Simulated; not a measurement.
**RuSb (rocksalt): equation of state**

The task here is to estimate one member of a computed series from the others.

Computed with an electronic-structure code (DFT PBE, scalar-relativistic, plane waves, PAW, unless a step's input says otherwise).

2 further runs of the same task are left out: 1 that didn't finish, 1 set aside as unsound or not needed. Runs told in other sessions of the task aren't counted.

### The structure to begin with

Symmetry: Fm-3m, No. 225, cubic system. The conventional cell has a = 5.385 Å, b = 5.385 Å, c = 5.385 Å, α = 90.00°, β = 90.00°, γ = 90.00°. Ru (site symmetry m-3m) has 6 Sb at 2.69 Å in its first shell of neighbours. Around Sb (site symmetry m-3m) lie 6 Ru at 2.69 Å.

As a file:

```
Ru Sb
1.0
     0.00000    2.69232    2.69232
     2.69232    0.00000    2.69232
     2.69232    2.69232    0.00000
Ru Sb
1 1
Direct
  0.50000 0.50000 0.50000
  0.00000 0.00000 0.00000
```

This cell comes from an earlier session at PBE: 19.516 Å³/atom at 0.10 GPa, on a 12×12×12 mesh.

Volume factors to run: 0.980, 1.020, 0.960, 1.040, 1.070, 1.100, 0.945.

Set-up of the first run:

File input.yaml:

```yaml
crystal:
  lattice:
    - [0.0, 2.674252638, 2.674252638]
    - [2.674252638, 0.0, 2.674252638]
    - [2.674252638, 2.674252638, 0.0]
  atoms:
    - { symbol: Ru, position: [0.5, 0.5, 0.5] }
    - { symbol: Sb, position: [0.0, 0.0, 0.0] }
basis:
  ecutwfc: 420
  ecutrho_ratio: 4
kpoints:
  mp_grid: { grid: [12, 12, 12] }
hamiltonian:
  xc: pbe
scf:
  occupations: { method: gaussian, width: 0.05 }
output:
  forces: true
  stress: true
  eigenvalues: true
```

Command:

```
dft run input.yaml --threads 2 --pin off --max-ram 2662MiB --backend cpu --events-out ev --progress --plain --runs-dir out
```

Among the steps run: Volume × 0.980; Scaling the volume by 1.020; Scaling the volume by 0.960; Volume × 1.040; Scaling the volume by 1.070; At 1.100 of the relaxed volume; At 0.945 of the relaxed volume.

One of the session's tables, all rows but one given; the rest of the session is left out.

It belongs to the step «The fit». 

```
volume (Å³/atom)  energy (meV/atom)  pressure (GPa)
          18.442              28.58            8.94
          18.735              14.77            6.24
          19.125               3.65            2.99
          19.516               0.00            0.10
          19.906                  ?               ?
          20.296              11.89           -4.76
          20.882              34.88           -7.71
          21.467              67.74          -10.17
```

**Question.** Estimate the row for volume (Å³/atom) = 19.906.

Worked estimate for «energy (meV/atom)». A straight line through the neighbours (19.516, 0.00) and (20.296, 11.89) gives 0.00 + (11.89 − 0.00) × (19.906 − 19.516) / (20.296 − 19.516) = 5.95; a parabola fitted to 4 rows on both sides gives 3.13.

As computed: energy (meV/atom): 3.00; pressure (GPa): -2.47. In «energy (meV/atom)» the line misses by +2.95 and the parabola by +0.13.

Run times: 8 of the runs behind this (PBE single point; inputs of 2 atoms) took 1.6 to 13 s of wall time each (median 1.7 s), on 2 threads of Arm Neoverse V1. The hosts were shared, so the times are rough. The program was a development build.
